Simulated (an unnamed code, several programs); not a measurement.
An ordered 8-atom cell of BeZn3Te4 on the zincblende lattice (I-42m), relaxed with PBE in the unnamed code (plane waves, PAW): space group I-42m (No. 121), tetragonal; a = 6.052 Å, c = 12.081 Å in the conventional setting, 27.65 Å³ an atom. Be is surrounded by 4 Te at 2.48 Å; Te is surrounded by 1 Be at 2.48 Å and 3 Zn at 2.66–2.68 Å; Zn is surrounded by 4 Te at 2.66 Å; Zn is surrounded by 4 Te at 2.68 Å. The cell was then scaled with its shape and fractional coordinates held, which makes it stiffer than a relaxed compression. The cell comes from a prototype generator: it can be a known phase or a hypothetical one. Spin polarisation is off.

```csv
V (Å³/atom),E (meV/atom)
25.994,15.75
27.653,0.00
28.483,3.57
29.312,13.24
```

Problem. Pass a cubic E = c₀ + c₁u + c₂u² + c₃u³, with u = V − 27.860 Å³, through these points.

Solution. c₀ = 0.26, c₁ = +2.297, c₂ = 5.060, c₃ = -0.3327 (meV and Å³).

Problem. Where is the minimum, and what bulk modulus follows?

Solution. dE/du = 0 at u = -0.222, so V₀ = 27.64 Å³. B = V₀ d²E/dV² = 27.64 × (2c₂ + 6c₃u) = 27.64 × 10.563 = 292 meV/Å³, and 1 meV/Å³ is 0.16022 GPa: 47 GPa. A third-order Birch-Murnaghan fit to all five points gives 27.63 Å³ and 46 GPa.

Problem. Predict the energy and the pressure at the withheld volume, 26.824 Å³.

Solution. With u = -1.036: E ≈ 3.68 meV and P = −dE/dV ≈ +1.48 GPa. The run gives 3.63 meV and, from its stress, +1.48 GPa.

Run times: 5 of the runs behind this (PBE single point; inputs of 8 atoms) took 21 to 25 s of wall time each (median 24 s), on 2 threads of Arm Neoverse V1. Launch command: `dft run input.yaml --threads 2 --pin off --max-ram 3686MiB --backend cpu --events-out ev --progress --plain --runs-dir out`. The hosts were shared, and the unnamed code was a development build.
